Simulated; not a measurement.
The cell below belongs to a search over invented structures; it isn't taken from experiment.

Input and command of a plane-wave DFT calculation:

```yaml
crystal:
  lattice:
    - [2.8298549004, 0.0, 0.0]
    - [0.0, 6.0524806754, 0.0]
    - [0.0, 0.0, 8.1302052995]
  atoms:
    - { symbol: In, position: [0.0, 0.5, 0.5] }
    - { symbol: In, position: [0.0, 0.0, 0.5] }
    - { symbol: Se, position: [0.0, 0.5, 0.1590169815] }
    - { symbol: Se, position: [0.0, 0.5, 0.8409830185] }
    - { symbol: Se, position: [0.0, 0.0, 0.0] }
basis:
  ecutwfc: 420
kpoints:
  mp_grid: { grid: [14, 6, 6] }
hamiltonian:
  xc: pbe
scf:
  occupations: { method: gaussian, width: 0.1 }
output:
  forces: true
  stress: true
  eigenvalues: true
  write_density: true
  write_potential: true
  elf: true
  volumetric_format: npy
relax:
  adjacent_minimum: "off"
  f_tol: 0.01
  max_steps: 80
  cell: { stress_tol: 0.05 }
```

```bash
dft run input.yaml --threads 1 --pin off --max-ram 2560MiB --backend cpu --events-out ev --progress --plain --runs-dir out
```

Processor: Intel(R) Xeon(R) Platinum 8223CL CPU @ 3.00GHz (Skylake/Cascade Lake), 1 thread, on a host shared with other jobs.

Problem. Estimate time, memory and problem size.

Solution. About 4.9 min, peak memory 0.85 GiB. It solves 45 bands at 128 k points (after reduction by symmetry) with about 2729 plane waves (on the last cell), in 41 SCF iterations over 7 ionic steps.
